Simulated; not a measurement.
**Mg3Cd2O5 (I4/mmm) at 2 levels of theory**

One geometry, relaxed with PBE; plane waves with PAW potentials, scalar-relativistic. No spin polarisation. Gaps are the least over mesh and band path; pressure is positive in compression.

```yaml
crystal:
  lattice:
    - [-1.59436, 1.59436, 11.26750]
    - [1.59436, -1.59436, 11.26750]
    - [1.59436, 1.59436, -11.26750]
  atoms:
    - { symbol: Mg, position: [0.00000, 0.00000, 0.00000] }
    - { symbol: Mg, position: [0.59206, 0.59206, 0.00000] }
    - { symbol: Mg, position: [0.40794, 0.40794, 0.00000] }
    - { symbol: Cd, position: [0.19514, 0.19514, 0.00000] }
    - { symbol: Cd, position: [0.80486, 0.80486, 0.00000] }
    - { symbol: O, position: [0.09073, 0.09073, 0.00000] }
    - { symbol: O, position: [0.68965, 0.68965, 0.00000] }
    - { symbol: O, position: [0.31035, 0.31035, 0.00000] }
    - { symbol: O, position: [0.90927, 0.90927, 0.00000] }
    - { symbol: O, position: [0.50000, 0.50000, 0.00000] }
```

```
level  cutoff (eV)    k mesh  gap (eV)  pressure (GPa)
  PBE          420  12×12×12      0.81             0.0
```

Task: What comes out on the same cell with PBEsol?

Result:
```json
{"level": "PBEsol", "cutoff (eV)": "420", "k mesh": "12×12×12", "gap (eV)": "0.72", "pressure (GPa)": "-5.1"}
```

The cell was found from a structure generator's guess, not taken from experiment.

Wall time of the runs with 10 atoms in the input, where recorded: PBE cell relaxation, 54 s; PBEsol single point, 1.7 min; PBE single point, 1.9 min. They ran on 4 threads of Arm Neoverse V1. Each time covers all that its run computed. The hosts were shared, so the times are rough. The program was a development build.
